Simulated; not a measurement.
## NiI₂ single point

The input, for the program (plane waves, PAW):

```yaml
crystal:
  lattice:
    - [5.958803, 3.454128, 0.018396]
    - [-1.982746, 3.448029, -0.005545]
    - [-1.964398, 1.149181, 6.677785]
  atoms:
    - { symbol: Ni, position: [0.057057, 0.996055, 0.012304] }
    - { symbol: Ni, position: [0.499384, 0.494211, 0.032154] }
    - { symbol: I, position: [0.152855, 0.613046, 0.72317] }
    - { symbol: I, position: [0.657882, 0.066465, 0.772427] }
    - { symbol: I, position: [0.366423, 0.854334, 0.279479] }
    - { symbol: I, position: [0.852059, 0.404804, 0.241455] }
kpoints:
  mp_grid: { grid: [3, 5, 3], shift: [0.5, 0.0, 0.0] }
magnetization:
  spin_polarized: false
scf:
  occupations: { method: fermi_dirac }
  lower_state_search: "off"
  max_iter: 200
hamiltonian:
  pseudopotentials: { kind: paw }
  xc: pbe
basis:
  ecutwfc: 420
  fft_grid_basis: typed
output:
  forces: true
  stress: true
  eigenvalues: true
  populations: true
  elf: true
  write_potential: true
  volumetric_format: npy
  dos:
    e_range: [-12, 8]
    de: 0.05
    projected: { site_lists: { I: [I], Ni: [Ni] } }
checkpoint:
  read: saved_state
```

Run as

```sh
dft run input.yaml --threads 2 --pin off --max-ram 2560MiB --backend cpu --events-out ev --progress --plain --runs-dir out
```

The run starts from an earlier solution of this cell. 

Excerpt of what it printed:

```
Pseudopotentials: kind: paw
Pseudopotential: Ni, paw, valence charge 18, recommended cutoff 420 eV (normal), Ni.paw
Pseudopotential: I, paw, valence charge 17, recommended cutoff 420 eV (normal), I.paw
Functional definition: PBE
  exchange = pbe_x(kappa = kappa, mu = beta*pi^2/3)
  correlation = pbe_c(beta = beta)
Crystal: 6 atoms, lattice volume = 183.095 Å³
Basis set: ecut = 420 eV, 3579 PW (Γ), exchange–correlation on 96×54×96 points (8 copies of the dense FFT grid, shifted against one another)
Bands: 63, of which v1, the nominal top of the filled ones, is band 52 counted from 1 (51 counted from 0)
Symmetry: 1 space group operations
Space group: P1 (ITA 1), of the structure as read, at distance tolerance 5.7e-5 Å
k-points: 23 of 45 (time reversal used)
Initial density: read from a saved state, or passed on in memory by an earlier SCF of this step, an earlier step, the calling program or the single point that the run made first
Functional: x = pbe(κ = 0.804, μ = 0.2195), c = pbe(β = 0.0667)
SCF iter   1: F=—  Δρ=8.48e-4  dr2=7.42e-4
SCF iter   2: F=—  Δρ=4.22e-4  dr2=2.05e-4
SCF iter   3: F=—  Δρ=3.93e-4  dr2=1.33e-4
SCF iter   4: F=—  Δρ=1.49e-4  dr2=2.90e-5
SCF iter   5: F=—  Δρ=6.62e-5  dr2=3.68e-6
SCF iter   6: F=—  Δρ=2.19e-5  dr2=8.44e-7
SCF iter   7: F=—  Δρ=1.01e-5  dr2=1.84e-7
SCF iter   8: F=-41730.3740 eV  Δρ=7.46e-6  dr2=8.33e-8
Free energy (F): -41730.3740 eV
Harris-Foulkes:  -41730.3740 eV  (|F-HF|=6.35e-8)
Internal energy: -41730.0504 eV  (E = F + TS)
E sigma→0 (E₀):  -41730.2122 eV
Entropy (-TS):   -0.3236 eV (-53.941 meV/atom)
Fermi energy:    7.6061 eV
--- Per-component energies (eV) ---
  E_band       = -2359.8404
  E_kinetic    = 1312.5990
  E_local      = -18288.4134  (includes V_loc(G=0)·N_el)
  E_nonlocal   = 929.7632
  E_hartree    = 8576.8627
  E_xc         = -673.1441
  E_vxc        = -721.3063  (∫ρ·V_xc dr)
  E_paw        = -22540.5561  (= ΣΔE_a)
  E_vpaw       = -2746.2442  (= ΣTr[D̂ρ^β])
  E_aug_tail   = 0.0010  (compensation charges beyond the density's cutoff)
  E_ewald      = -11047.1628
  E_smearing   = -0.3236  (= −TS)
--- Forces (eV/Å), atoms counted from 1 ---
  atom   1  Ni    -0.5523    -0.4355    -0.3995
  atom   2  Ni     0.0365    -0.0133    -0.2884
  atom   3  I      0.0284    -0.0288     1.6153
  atom   4  I     -0.0771     0.0948     0.7395
  atom   5  I      0.1775     0.2692    -1.1970
  atom   6  I      0.3872     0.1136    -0.4699
--- Stress (GPa, compression-positive) ---
       -2.4567      -0.6726       0.1709
       -0.6726      -3.2890       0.2018
        0.1709       0.2018      -4.7543
  P = ⅓ Tr σ = -3.5000 GPa (-35.000 kbar)
```

Origin: a strained cell with displaced atoms, so it need not be a known compound. Caveats: no spin polarisation, so a magnetic state may lie lower; the k mesh is coarse if the cell is a metal; atoms or cell far from equilibrium.

Time and hardware: the run behind this (6 atoms in its input) took 38 s of wall time on 2 threads (processor not recorded). The program was a development build.
